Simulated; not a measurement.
# ZrS2: the cell at several levels of theory

An exercise on one series of results from a longer session: the logs are not shown, and one member is left open.

Code: an electronic-structure code. PAW datasets, plane waves, zero pressure. The cell comes from a prototype generator: it can be a known phase or a hypothetical one. Spin polarisation is off.

### The cell

The sheet's in-plane cell has a = 4.083 Å, b = 4.083 Å (γ = 120.0°), and its outermost atoms lie 3.32 Å apart along the normal. Zr has 6 S at 2.88 Å; S has 3 Zr at 2.88 Å.

The structure in full:

```
CELL_PARAMETERS angstrom
4.08339 0.00000 0.00000
-2.04169 3.53632 0.00000
0.00000 0.00000 18.00000
ATOMIC_POSITIONS crystal
Zr 0.00000 0.00000 0.50000
S 0.33333 0.66667 0.59218
S 0.66667 0.33333 0.40782
```
Two periodic directions, a and b.

Set-up of the first run:

Contents of input.yaml:

```yaml
crystal:
  lattice:
    - [4.0833875, 0.0, 0.0]
    - [-2.04169375, 3.5363173085, 0.0]
    - [0.0, 0.0, 18.0]
  atoms:
    - { symbol: Zr, position: [0.0, 0.0, 0.5] }
    - { symbol: S, position: [0.3333333333, 0.6666666667, 0.5921797569] }
    - { symbol: S, position: [0.6666666667, 0.3333333333, 0.4078202431] }
  periodic: [true, true, false]
kpoints:
  mp_grid: { grid: [6, 6, 1] }
hamiltonian:
  xc: pbe
scf:
  occupations: { method: fermi_dirac, width: 0.02 }
relax:
  f_tol: 0.005
  cell: {}
output:
  write_density: true
  write_potential: true
  elf: true
  volumetric_format: npy
```

Steps of the session up to this table: PBE: cell and atoms; Relaxation with r2SCAN; PBEsol: cell and atoms; LDA: cell and atoms; Relaxation with HSE06.

One of the session's tables, all rows but one given; the rest of the session is left out.

```
 level  a (Å)  area (Å²/atom)
   PBE      ?               ?
r2SCAN  3.693           3.936
PBEsol  3.634           3.811
   LDA  3.606           3.753
 HSE06  3.680           3.910
```

Estimate the missing values for PBE.

As computed: a (Å): 3.691; area (Å²/atom): 3.933. In the column «a (Å)» it lies between HSE06 (3.680) and r2SCAN (3.693).

What this shows: The first relaxation changed the area by -18.3 % from the start. The area runs from LDA (least) to r2SCAN (most), a spread of 4.9 %, or 2.4 % in length if all axes shared it alike. LDA's area lies 4.6 % below PBE's. The meshes differ: PBE 6×6×1, r2SCAN 12×12×1, PBEsol 12×12×1, LDA 12×12×1, HSE06 6×6×1.

Limits of these values: Warnings in the runs' records: band table not solved further, slab cell height set, xc potential rough in thin density.

Wall-clock times with 3 atoms in the input: PBEsol relaxation, 4.4 s; LDA relaxation, 4.5 s; PBE relaxation, 6.7 s; r2SCAN relaxation, 8 s; HSE06 relaxation, 75 s. They ran on one NVIDIA H100 GPU, with 2 threads of AMD EPYC 7R13 (Zen 3). Each time covers all that its run computed. The hosts were shared, so the times are rough. The program was a development build.
